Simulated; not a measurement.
This input for EuN in the CsCl-type structure was spoiled on purpose:

```yaml
crystal:
  lattice:
    - [3.1600204666, 0.0, 0.0]
    - [0.0, 3.1600204666, 0.0]
    - [0.0, 0.0, 3.1600204666]
  atoms:
    - { symbol: Eu, position: [0.0, 0.0, 0.0], spin: 6.0 }
    - { symbol: "N", position: [0.5, 0.5, 0.5] }
basis:
  ecutwfc: 420
  ecutrho_ratio: 4
kpoints:
  mp_grid: { grid: [10, 10, 10] }
hamiltonian:
  xc: pbe
  hubbard: { sites: [{ species: Eu, l: f, u_eff: 6.0 }] }
scf:
  occupations: { method: fermi_dirac, width: 0.3 }
  n_extra_bands: 0
  max_iter: 100
output:
  forces: true
  stress: true
magnetization:
  spin_polarized: true
```

Launched as:
```sh
dft run input.yaml --threads 2 --pin off --max-ram 2662MiB --backend cpu --events-out ev --progress --plain --runs-dir out
```

Q: What is wrong with it?

A: Too few bands. Against the sound input: scf.n_extra_bands: 0; scf.occupations: {"method": "gaussian", "width": 0.05} → {"method": "fermi_dirac", "width": 0.3} (the cap on iterations is only a precaution).

What the program printed:

```
Error: inconsistent input (scf.n_extra_bands): n_bands = 11 cannot host the net starting moment |Σ_I m_I| = 6.0000 μB: with N_el = 22 the majority spin channel must hold (N_el + |M|)/2 = 14.0000 electrons at no more than one per band — at least 14 bands (11 bands cap the reachable moment at 2·n_bands − N_el = 0.0000 μB); raise scf.n_extra_bands until at least 14 bands are solved (omitted, it auto-derives to 19)
```

The input was refused before any iteration. Run time: 0.1 s on 2 threads of Arm Neoverse V2 (shared host), peak memory 0.083 GiB. The run before the change (PBE+U (U_eff = 6 eV on Eu 4f), 420 eV, 10×10×10 mesh) gave:

```tsv
run	P (GPa)	gap on the mesh (eV)	cell moment (μB)	largest force component (eV/Å)
sound	0.0	metal	6.00	0.000
```

The two runs also differ in their start: the sound one had the moments 7.34, 0.00 μB typed, and went on from the state of an earlier run.

The start was a prototype's sites filled with these elements. The Crystallography Open Database lists the compound in space group Fm-3m (rock salt), so this is a trial structure.

Of that run: Open d and f shells can converge to several self-consistent states; this is the one that the run reached. For an f⁶ shell, the formal count of Eu here, Hund's rules give L = S = 3 and J = 0, a non-magnetic ion. Spin-polarised DFT, with or without U, favours a large spin moment instead, a known failure, so moments and magnetic energies here aren't predictions.
